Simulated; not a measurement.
**InGaAs2: how the settings move a single-point run**

Aim: see which settings change the result for InGaAs2, by how much, and at what cost. The cell is built on a prototype (ordering on zincblende) and needn't be the phase found in nature.

Method: reference: DFT, PBE, plane waves, PAW.

1 further run of the same task is left out (it didn't finish).

### 1 Starting point

The structure is tetragonal, space group P-4m2 (No. 115). Conventional cell: a = 4.156 Å, b = 4.156 Å, c = 5.914 Å, α = 90.00°, β = 90.00°, γ = 90.00°. Ga (site symmetry -4m2) has 4 As at 2.48 Å as nearest neighbours. Around As (site symmetry 2mm) lie 2 Ga at 2.48 Å and 2 In at 2.62 Å. In (site symmetry -4m2) is surrounded by 4 As at 2.62 Å.

As a file:

```
Ga As In
1.0
     4.15598    0.00000    0.00000
     0.00000    4.15598    0.00000
     0.00000    0.00000    5.91352
Ga As In
1 2 1
Direct
  0.00000 0.00000 0.00000
  0.00000 0.50000 0.23007
  0.50000 0.00000 0.76993
  0.50000 0.50000 0.50000
```

### 2 Reference

Contents of input.yaml:

```yaml
crystal:
  lattice:
    - [4.1559802593, 0.0, 0.0]
    - [0.0, 4.1559802593, 0.0]
    - [0.0, 0.0, 5.9135166472]
  atoms:
    - { symbol: Ga, position: [0.0, 0.0, 0.0] }
    - { symbol: As, position: [0.0, 0.5, 0.2300713556] }
    - { symbol: In, position: [0.5, 0.5, 0.5] }
    - { symbol: As, position: [0.5, 0.0, 0.7699286444] }
kpoints:
  mp_grid: { grid: [4, 4, 4] }
hamiltonian:
  xc: pbe
scf:
  occupations: { method: fermi_dirac, width: 0.02 }
  n_extra_bands: 5
output:
  forces: true
  stress: true
  eigenvalues: true
```

Run with:

```console
> dft run input.yaml --threads 4 --pin off --max-ram 3686MiB --backend cpu --events-out ev --progress --plain --runs-dir out
```

### 3 Variant: ecutwfc 600

input.yaml, as its differences from that of step 2:

```diff
@@ -21 +21,3 @@
   eigenvalues: true
+basis:
+  ecutwfc: 600
```

### 4 Variant: occupations.method cold, occupations.width 0.05

input.yaml, as its differences from that of step 2:

```diff
@@ -15,3 +15,3 @@
 scf:
-  occupations: { method: fermi_dirac, width: 0.02 }
+  occupations: { method: cold, width: 0.05 }
   n_extra_bands: 5
```

### 5 Changed: occupations.method methfessel_paxton, occupations.width 0.001

input.yaml, as its differences from that of step 2:

```diff
@@ -15,3 +15,3 @@
 scf:
-  occupations: { method: fermi_dirac, width: 0.02 }
+  occupations: { method: methfessel_paxton, width: 0.001 }
   n_extra_bands: 5
```

### 6 Changed: dispersion d3bj

input.yaml, as its differences from that of step 2:

```diff
@@ -14,2 +14,3 @@
   xc: pbe
+  dispersion: d3bj
 scf:
```

### 7 Changed: mixing.beta 0.05

input.yaml, as its differences from that of step 2:

```diff
@@ -17,2 +17,4 @@
   n_extra_bands: 5
+  mixing: { beta: 0.05 }
+  max_iter: 76
 output:
```

Before running it: what results should come out? Wanted: for each run, ending; energy change; pressure; gap; force.

As calculated:

| run | ending | energy change | pressure (GPa) | gap (eV) | force (eV/Å) | cycles | time |
| --- | --- | --- | --- | --- | --- | --- | --- |
| reference | converged | 0 | 2.6 | 0.00 | 0.03 | 7 | 1.9 s |
| 1: ecutwfc 600 | converged | -1.2 meV/atom | 2.6 | 0.00 | 0.03 | 7 | 3.1 s |
| 2: occupations.method cold, occupations.width 0.05 | converged | 0.0 meV/atom (σ→0) | 2.6 | 0.00 | 0.03 | 7 | 1.9 s |
| 3: occupations.method methfessel_paxton, occupations.width 0.001 | converged | +0.1 meV/atom (σ→0) | 2.6 | 0.00 | 0.03 | 12 | 2.5 s |
| 4: dispersion d3bj | converged | -317.7 meV/atom (offset of the dispersion model) | 0.4 | 0.00 | 0.03 | 7 | 1.9 s |
| 5: mixing.beta 0.05 | converged | 0.0 meV/atom | 2.6 | 0.00 | 0.03 | 10 | 2.1 s |

Residual by cycle in the longest SCF loop of each run; runs are numbered as in the table. The quantity is the density residual dr2, in eV.

| cycle | reference | run 1 | run 2 | run 3 | run 4 | run 5 |
| --- | --- | --- | --- | --- | --- | --- |
| 1 | 0.00494 | 0.00501 | 0.00494 | 0.00494 | 0.00494 | 0.00494 |
| 2 | 0.0031 | 0.0028 | 0.00283 | 0.00181 | 0.0031 | 0.0039 |
| 3 | 4.7e-5 | 6.0e-5 | 4.6e-5 | 0.0011 | 4.7e-5 | 0.00149 |
| 4 | 6.4e-6 | 4.7e-6 | 6.7e-6 | 7.1e-4 | 6.4e-6 | 2.7e-4 |
| 5 | 6.4e-7 | 5.7e-7 | 5.8e-7 | 4.4e-4 | 6.4e-7 | 5.5e-5 |
| 6 | 1.5e-7 | 1.3e-7 | 1.2e-7 | 1.6e-4 | 1.5e-7 | 2.0e-5 |
| 7 | 3.0e-9 | 2.3e-9 | 2.6e-9 | 1.8e-5 | 3.0e-9 | 1.1e-5 |
| 8 | - | - | - | 3.9e-6 | - | 5.3e-6 |
| 9 | - | - | - | 2.0e-6 | - | 1.3e-6 |
| 10 | - | - | - | 1.2e-6 | - | 6.8e-10 |
| 11 | - | - | - | 1.2e-7 | - | - |
| 12 | - | - | - | 1.2e-8 | - | - |

What this shows: The pressure spans 0.4 to 2.6 GPa over the reference and the converged variants. Semilocal functionals close small gaps, so the missing gap need not be the real solid's.

Cost: 7 timed runs behind this (inputs of 4 atoms; 1 unconverged or failed) lasted 1.9 to 58 s of wall time each (median 2.1 s), on 4 threads of Arm Neoverse V1. Among them: PBE single point, 1.9 s. The hosts were shared, and the program was a development build.
